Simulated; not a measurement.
This is a single-point calculation with a plane-wave code on GeSe built on the rocksalt prototype; the level of theory is HSE06. The cell was relaxed with r2SCAN and then strained (xy shear, engineering strain (angle) +4.34 %), with the atoms relaxed again with r2SCAN; k points keep the names of the unstrained zone.

```yaml
crystal:
  lattice:
    - [0.0609963252, 2.8108905625, 2.8108905625]
    - [2.8108905625, 0.0609963252, 2.8108905625]
    - [2.8718868877, 2.8718868877, 0.0]
  atoms:
    - { symbol: Ge, position: [0.0, 0.0, 0.0] }
    - { symbol: Se, position: [0.5, 0.5, 0.5] }
kpoints:
  mp_grid: { grid: [6, 6, 6] }
  band_path:
    path:
      - [0.0, 0.0, 0.0]
      - [0.5, 0.0, 0.5]
      - [0.625, 0.25, 0.625]
      - [0.375, 0.375, 0.75]
      - [0.5, 0.5, 0.5]
      - [0.5, 0.25, 0.75]
    npoints: 1
hamiltonian:
  xc: hse06
scf:
  occupations: { method: fermi_dirac, width: 0.02 }
  n_extra_bands: 4
output:
  forces: true
  stress: true
  eigenvalues: true
```

The output follows, shortened, with numbered blanks.
```
scf.n_extra_bands = 4 over 15 filled bands (N_el = 30.0): the run solves 19 bands
Functional definition: HSE06
Crystal: 2 atoms, lattice volume = 44.397 Å³
Basis set: ecut = 420 eV, 881 PW (Γ)
Symmetry: 8 space group operations
Space group: Immm (ITA 71)
k-points: 46 of 216
Exchange kernel: α = 0.2500, screened, ω = 0.2079 Å⁻¹, Wigner–Seitz truncation, v(0) = 1046.6006 eV·Å³, q-mesh 6×6×6
hybrid outer 1: dexx = +8.308e-3 eV, tail = 7.71e-5 eV
hybrid outer 2: dexx = +7.630e-7 eV, tail = 3.77e-8 eV, Δε = 2.05e-3 eV
Free energy (F): -9766.640610 eV
Internal energy: -9766.640591 eV  (E = F + TS)
E sigma→0 (E₀):  -9766.640601 eV
Entropy (-TS):   -0.000018 eV (-0.009 meV/atom)
[1]
--- Stress (GPa, compression-positive) ---
       -0.197986      -0.914129       0.000000
       -0.914129      -0.197986       0.000000
        0.000000       0.000000      -0.361529
  P = ⅓ Tr σ = -0.2525 GPa (-2.525 kbar)
--- Band table (eV; the first three rows and the last of 46) ---
[2]
```

The rows of the band table are 0: (0, 0, 0) = Γ, 1: (0, 0, 1/6), 2: (0, 0, 1/3), 45: (-1/2, -1/2, 0) = X.

**Question.** What stood in the gaps? They hold the Fermi energy and the band table.

**Answer.**
```
[1]
Fermi energy:    9.761746 eV
[2]
  k-point 0: bands = […, -19.1152, -7.0546, 3.5801, 6.5501, 6.7757, 7.0370, 14.2066, 14.2752, 14.3870, 15.6946]
  k-point 1: bands = […, -19.1144, -6.7607, 2.0685, 6.7492, 7.0473, 7.6899, 12.8595, 12.9146, 13.0920, 16.0965]
  k-point 2: bands = […, -19.1126, -5.9987, -0.1232, 6.9160, 7.1265, 8.8974, 11.0974, 11.3070, 11.3682, 17.4450]
  k-point 45: bands = […, -19.1093, -5.0322, 1.3933, 2.2723, 4.4643, 5.0301, 12.6882, 15.8773, 16.0960, 17.3952]
```
The trailing digits, and the zero of the energies, depend on the potentials and thresholds.

With HSE06 the bands overlap by 0.22 eV (counted from 1, band 15 peaks at L and band 16 bottoms out at L (0, -1/2, 0)): no gap. (A hybrid can keep a metallic filling that it started from; no other start was tried.) The gap is the least over the mesh and the extra points. The mean pressure at these positions is -0.3 GPa, compression counted positive. (The program warns that its thresholds are loose for a hybrid's stress.)

Command: `dft run input.yaml --threads 4 --pin off --max-ram 3686MiB --backend cpu --events-out ev --progress --plain --runs-dir out`.

Values at 0 K without nuclear motion; spin polarisation is off, and the phase may be a hypothetical one.

The runs are scalar-relativistic, without spin-orbit coupling.

The meshes of the hybrids are coarse, so their gaps aren't converged to the digits shown.

Run time: the HSE06 single point behind this (2 atoms in its input) took 60 s on 4 threads (processor not recorded). The program was a development build.
